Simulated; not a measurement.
## Bi, hcp: geometry optimisation

Computed with an electronic-structure code, DFT, PBE, plane waves (420 eV) with PAW, scalar-relativistic.

k-point mesh 10×10×6, Fermi-Dirac smearing 0.1 eV, no spin polarisation. Cell and atoms relax.

Starting structure:

```yaml
crystal:
  lattice:
    - [3.5579831475, 0.0, 0.0]
    - [-1.7789915738, 3.081303792, 0.0]
    - [0.0, 0.0, 5.8101864799]
  atoms:
    - { symbol: Bi, position: [0.3333333333, 0.6666666667, 0.25] }
    - { symbol: Bi, position: [0.6666666667, 0.3333333333, 0.75] }
hamiltonian:
  xc: pbe
  pseudopotentials:
    kind: paw
    paw:
      Bi: "pseudopotentials/Bi.paw"
basis:
  ecutwfc: 420
  fft_grid_basis: typed
kpoints:
  mp_grid: { grid: [10, 10, 6], shift: [0, 0, 0] }
magnetization:
  spin_polarized: false
scf:
  occupations: { method: fermi_dirac, width: 0.1 }
relax:
  max_steps: 60
  f_tol: 0.01
  cell: {}
```

What cell does the relaxation end in?

P6_3/mmc with a = 3.542 Å, c = 5.823 Å (c/a = 1.644); 31.63 Å³ per atom against 31.85 at the start (-0.7 %).

How much energy does the relaxation gain?

0.5 meV per atom.

Path of the relaxation (the plane waves are chosen anew near the end, which can shift the energy a little):

```json
{"step": "0", "E − E(final) (meV/atom)": "0.47", "V (Å³/atom)": "31.849", "P (GPa)": "-0.36", "max force (eV/Å)": "0.000"}
{"step": "1", "E − E(final) (meV/atom)": "-0.03", "V (Å³/atom)": "31.562", "P (GPa)": "0.13", "max force (eV/Å)": "0.000"}
{"step": "2", "E − E(final) (meV/atom)": "-0.05", "V (Å³/atom)": "31.630", "P (GPa)": "0.01", "max force (eV/Å)": "0.000"}
{"step": "3", "E − E(final) (meV/atom)": "0.00", "V (Å³/atom)": "31.630", "P (GPa)": "0.01", "max force (eV/Å)": "0.000"}
```

The PBE relaxation behind this (2 atoms in its input) took 14 s of wall time on one thread of Intel Xeon Platinum 8259CL (Skylake/Cascade Lake). Launch command: `dft run input.yaml --threads 1 --pin off --max-ram 3584MiB --backend cpu --events-out ev --progress --plain --runs-dir out`. The host was shared, and the program was a development build.
